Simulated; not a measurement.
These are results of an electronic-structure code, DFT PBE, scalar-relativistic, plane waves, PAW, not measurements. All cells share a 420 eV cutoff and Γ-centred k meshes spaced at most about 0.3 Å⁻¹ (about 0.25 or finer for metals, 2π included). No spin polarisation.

All energies are static (0 K, no zero-point motion).

**Question.** Order these relaxed structures of SnBi4Te by energy, lowest first, with the energy over the lowest of them.
A.

Space group P4/mmm (No. 123). a = 4.610 Å, b = 4.610 Å, c = 9.678 Å, α = 90.00°, β = 90.00°, γ = 90.00°
```json
{"atom": "Sn", "site": "1a", "symmetry": "4/mmm", "x": "0.0000", "y": "0.0000", "z": "0.0000"}
{"atom": "Bi", "site": "2h", "symmetry": "4mm", "x": "0.5000", "y": "0.5000", "z": "0.6693"}
{"atom": "Bi", "site": "2g", "symmetry": "4mm", "x": "0.0000", "y": "0.0000", "z": "0.6732"}
{"atom": "Te", "site": "1c", "symmetry": "4/mmm", "x": "0.5000", "y": "0.5000", "z": "0.0000"}
```

B.

Space group P3m1 (No. 156). a = 4.539 Å, b = 4.539 Å, c = 12.112 Å, α = 90.00°, β = 90.00°, γ = 120.00°
```json
{"atom": "Sn", "site": "1b", "symmetry": "3m.", "x": "0.3333", "y": "0.6667", "z": "0.4302"}
{"atom": "Bi", "site": "1a", "symmetry": "3m.", "x": "0.0000", "y": "0.0000", "z": "0.7652"}
{"atom": "Bi", "site": "1b", "symmetry": "3m.", "x": "0.3333", "y": "0.6667", "z": "0.9010"}
{"atom": "Bi", "site": "1c", "symmetry": "3m.", "x": "0.6667", "y": "0.3333", "z": "0.1055"}
{"atom": "Bi", "site": "1a", "symmetry": "3m.", "x": "0.0000", "y": "0.0000", "z": "0.2414"}
{"atom": "Te", "site": "1c", "symmetry": "3m.", "x": "0.6667", "y": "0.3333", "z": "0.5567"}
```

C.

Space group P4/nmm:1 (No. 129). a = 4.579 Å, b = 4.579 Å, c = 19.940 Å, α = 90.00°, β = 90.00°, γ = 90.00°
```tsv
atom	site	symmetry	x	y	z
Sn	2c	4mm	0.0000	0.5000	0.9285
Bi	2c	4mm	0.0000	0.5000	0.6032
Bi	2c	4mm	0.0000	0.5000	0.4254
Bi	2c	4mm	0.0000	0.5000	0.2685
Bi	2c	4mm	0.0000	0.5000	0.7591
Te	2c	4mm	0.0000	0.5000	0.0798
```

D.

Space group R-3m:H (No. 166). a = 5.875 Å, b = 5.875 Å, c = 19.552 Å, α = 90.00°, β = 90.00°, γ = 120.00°
| atom | site | symmetry | x | y | z |
| --- | --- | --- | --- | --- | --- |
| Sn | 3a | -3m | 0.0000 | 0.0000 | 0.0000 |
| Bi | 6c | 3m | 0.0000 | 0.0000 | 0.1657 |
| Bi | 6c | 3m | 0.0000 | 0.0000 | 0.3325 |
| Te | 3b | -3m | 0.3333 | 0.6667 | 0.1667 |

E.

Space group P-3m1 (No. 164). a = 4.591 Å, b = 4.591 Å, c = 11.243 Å, α = 90.00°, β = 90.00°, γ = 120.00°
| atom | site | symmetry | x | y | z |
| --- | --- | --- | --- | --- | --- |
| Sn | 1a | -3m. | 0.0000 | 0.0000 | 0.0000 |
| Bi | 2d | 3m. | 0.6667 | 0.3333 | 0.3268 |
| Bi | 2d | 3m. | 0.6667 | 0.3333 | 0.8346 |
| Te | 1b | -3m. | 0.0000 | 0.0000 | 0.5000 |

**Answer.** B (0 meV/atom), C (31 meV/atom), A (44 meV/atom), E (59 meV/atom), D (111 meV/atom). Counting Bi or Sn atoms around Te (for each partner element, those within 1.25 times its shortest distance or 1.15 times the sum of covalent radii, where it is the nearest in units of that sum or under 1.3; a plus sign parts groups by distance over the sum of covalent radii): B has Te 3+3; C has Te 5; A has Te 6; E has Te 6; D has Te 8. All come from invented guesses.

The k mesh leaves some 4 meV/atom of noise in the energy of each metallic cell. Spin–orbit coupling, which can matter for Bi and Te, is left out. Cells relaxed within their symmetry can be saddle points. Some candidate types were left out of the draw beforehand, so a known form may be missing.
